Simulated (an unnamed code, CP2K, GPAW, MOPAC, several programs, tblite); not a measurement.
# What each method gives for ZnSnN₂ (ordering on zincblende)

An ordered 4-atom cell of ZnSnN₂ on the zincblende lattice (R3m), relaxed with r2SCAN in the unnamed code, was computed with several methods. The symmetry is R3m (No. 160, trigonal); conventional cell a = 3.388 Å, c = 16.408 Å, 13.59 Å³ an atom. Around Zn lie 4 N at 2.03–2.11 Å; around Sn lie 4 N at 2.01–2.11 Å; around N lie 1 Sn at 2.01 Å and 3 Zn at 2.03 Å; around N lie 1 Zn at 2.11 Å and 3 Sn at 2.11 Å. Spin-unpolarised throughout. Whether this structure exists isn't addressed.

```
CELL_PARAMETERS angstrom
1.69389 0.97797 5.46918
-1.69389 0.97797 5.46918
0.00000 -1.95594 5.46918
ATOMIC_POSITIONS crystal
Zn 0.00548 0.00548 0.00548
Sn 0.49509 0.49509 0.49509
N 0.37230 0.37230 0.37230
N 0.87713 0.87713 0.87713
```

Gaps and times are for a single point on this cell; volume and bulk modulus come from each method's own relaxation or energy curve at fixed shape, which is too stiff where a cell has free coordinates or axes. Times are rough, from shared hosts (Arm Neoverse V1), and each method has its own mesh and cell size. A double dagger marks a value from a curve with shape and coordinates held. PM7 (MOPAC): levels, charges or heat of formation failed a check of plausibility, so no values are given. PM6 (MOPAC), PM7 (MOPAC), GFN1-xTB (tblite) treat a cluster of cells at its zone centre, which samples few k points: where these miss a band edge, the gap comes out too large for that reason alone. Gaps from k meshes are read at a limited set of points (mesh, symmetry points, PBE's band edges), so each method's own least gap may be somewhat smaller. xTB and the PM methods were fitted mostly to molecules, and can miss a solid's gap by electronvolts. Minimal bases can be far off for gaps. d marks a direct gap, i an indirect one (no mark: not told apart), a dash a value that wasn't computed or didn't pass its checks.

```tsv
method	kind	gap (eV)	own volume (Å³/atom)	bulk modulus (GPa)	atoms computed	processor time
light PBE (260 eV and a coarse mesh)	light plane-wave	overlap 0.03	–	–	4	2.1 s
GFN1-xTB (tblite)	tight binding	0	13.53‡	75‡	108	–
PBE	semilocal	overlap 0.04	14.04	133‡	4	11 s
r2SCAN	semilocal	overlap 0.02	13.59	153‡	4	29 s
PM7 (MOPAC)	semi-empirical	–	–	–	108	–
PBE/single zeta (GPAW)	small basis	overlap 0.04	–	–	4	–
PBE/SZV (CP2K)	small basis	overlap 0.07	14.67‡	118‡	4	–
PM6 (MOPAC)	semi-empirical	2.70	–	–	108	–
PBE/DZVP (CP2K)	small basis	overlap 0.01	14.35‡	120‡	4	–
```

Volumes against r2SCAN's: PBE +3.3 %.

Runs without a result: GFN2-xTB (tblite) (single point).

With PBE and r2SCAN the bands overlap or touch, or nearly. Semilocal functionals can close a real gap, so this doesn't show a metal; small gaps of other methods may in turn close between the points read or with spin-orbit coupling, and the solid may be a semimetal.

No spin-orbit coupling is included; it can move band edges with weight on the heavy atoms by tenths of an eV.
